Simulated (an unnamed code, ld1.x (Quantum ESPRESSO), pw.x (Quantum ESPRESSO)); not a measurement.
**Equation-of-state test of one TM potential (gold)**

gold, norm-conserving Troullier–Martins (Kleinman–Bylander form), made with ld1.x (Quantum ESPRESSO) 7.5 (PBEsol, scalar-relativistic). Core [Xe] 4f14, reference 5d10 6s1 6p0. Waves: 6p (bound, empty): rc 2.80 bohr; 5d (bound): rc 1.25 bohr; 6s (bound): rc 1.90 bohr. Local part: the s channel. Core correction: none.

Crystal test: diamond Au in pw.x 7.5, no spin, 8³ k-points, Fermi–Dirac smearing 0.01 Ry, cutoffs 110/440 Ry. The reference is all-electron LAPW (unnamed code) with the same functional, mesh and smearing; V0 and B0 come from Birch–Murnaghan fits to the pressures at five volumes. Errors are pseudo minus all-electron; Δ is the rms difference of the E(V) curves that follow from these fits, minima aligned, over ±6 % about the mean V0. Mesh and smearing are coarse, so the numbers serve the comparison and aren't converged zero-temperature values; the lattice is a test structure that the element need not adopt.

| V (Å³/atom) | P all-electron (GPa) | P pseudo (GPa) |
| --- | --- | --- |
| 25.927 | 4.12 | 7.71 |
| 26.610 | 1.88 | 5.11 |
| 27.292 | 0.00 | 2.91 |
| 27.974 | -1.58 | 1.04 |
| 28.657 | -2.91 | -0.54 |

All-electron: a0 = 6.022 Å (V0 = 27.29 Å³/atom), B0 = 69.0 GPa.

Pseudopotential: mean pressure error (GPa): +2.95; a0 (Å): 6.103; a0 error (%): +1.35; B0 error (%): -6.9; Δ (meV/atom): 16.4. The largest radius (2.80 bohr) exceeds half the bond length (2.46 bohr), so the spheres overlap, which is one possible source of error among others. This is a poor potential for the solid.

**Question.** At the middle volume, how do free energy and pressure move when the wave cutoff is lowered (ecutrho kept at four times it)?

**Answer.**

| cutoff (Ry) | shift of F (meV/atom) | shift of P (GPa) |
| --- | --- | --- |
| 50 | +176.4 | -0.12 |
| 66 | +83.6 | -1.88 |
| 88 | +3.9 | -0.24 |

Input at the middle volume:

```
&control
  calculation='scf', prefix='x', pseudo_dir='./', outdir='./tmp', tstress=.true., disk_io='none'
/
&system
  ibrav=0, nat=2, ntyp=1, ecutwfc=110, ecutrho=440, nbnd=20,
  occupations='smearing', smearing='fd', degauss=0.01
/
&electrons
  conv_thr=1e-09, mixing_beta=0.4, electron_maxstep=70
/
ATOMIC_SPECIES
Au 1.0 Au.UPF
CELL_PARAMETERS angstrom
  0.00000000 3.01077606 3.01077606
  3.01077606 0.00000000 3.01077606
  3.01077606 3.01077606 0.00000000
ATOMIC_POSITIONS crystal
Au 0.0000 0.0000 0.0000
Au 0.2500 0.2500 0.2500
K_POINTS automatic
8 8 8 0 0 0
```

```bash
pw.x < Au.scf.in > Au.scf.out
```

Lines of the output:

```
Message from routine setup:
     using ibrav=0 with symmetry is DISCOURAGED, use correct ibrav instead
     lattice parameter (alat)  =       8.0462  a.u.
     unit-cell volume          =     368.3511 (a.u.)^3
     number of electrons       =        22.00
     number of Kohn-Sham states=           20
     kinetic-energy cutoff     =     110.0000  Ry
     charge density cutoff     =     440.0000  Ry
     scf convergence threshold =      1.0E-09
     Exchange-correlation= PBESOL
     number of k points=    29  Fermi-Dirac smearing, width (Ry)=  0.0100
     iteration #  1     ecut=   110.00 Ry     beta= 0.40
     total energy              =    -133.42541046 Ry
     estimated scf accuracy    <       0.13969108 Ry
     iteration #  2     ecut=   110.00 Ry     beta= 0.40
     total energy              =    -133.45258700 Ry
     estimated scf accuracy    <       0.00142622 Ry
     iteration #  3     ecut=   110.00 Ry     beta= 0.40
     total energy              =    -133.45269557 Ry
     estimated scf accuracy    <       0.00040888 Ry
     iteration #  4     ecut=   110.00 Ry     beta= 0.40
     total energy              =    -133.45271272 Ry
     estimated scf accuracy    <       0.00000626 Ry
     iteration #  5     ecut=   110.00 Ry     beta= 0.40
     total energy              =    -133.45271340 Ry
     estimated scf accuracy    <       0.00000139 Ry
     iteration #  6     ecut=   110.00 Ry     beta= 0.40
     total energy              =    -133.45271351 Ry
     estimated scf accuracy    <       0.00000004 Ry
     iteration #  7     ecut=   110.00 Ry     beta= 0.40
     total energy              =    -133.45271351 Ry
     estimated scf accuracy    <          3.8E-09 Ry
     iteration #  8     ecut=   110.00 Ry     beta= 0.40
     the Fermi energy is     7.2934 ev
!    total energy              =    -133.45271351 Ry
     estimated scf accuracy    <          1.8E-10 Ry
     smearing contrib. (-TS)   =      -0.00379594 Ry
     The total energy is F=E-TS. E is the sum of the following terms:
     one-electron contribution =     -30.05631421 Ry
     hartree contribution      =      31.88584036 Ry
     xc contribution           =     -20.71693013 Ry
     ewald contribution        =    -114.56151359 Ry
     convergence has been achieved in   8 iterations
          total   stress  (Ry/bohr**3)                   (kbar)     P=       29.09
     Message from routine punch:
     Nothing written, as per user request (disk_io='none')
```

The run at the middle volume (29 k-points, 8 iterations) took about 63 s on one core of a shared host (Neoverse-V1, 32 threads, 247 GiB, load 14).
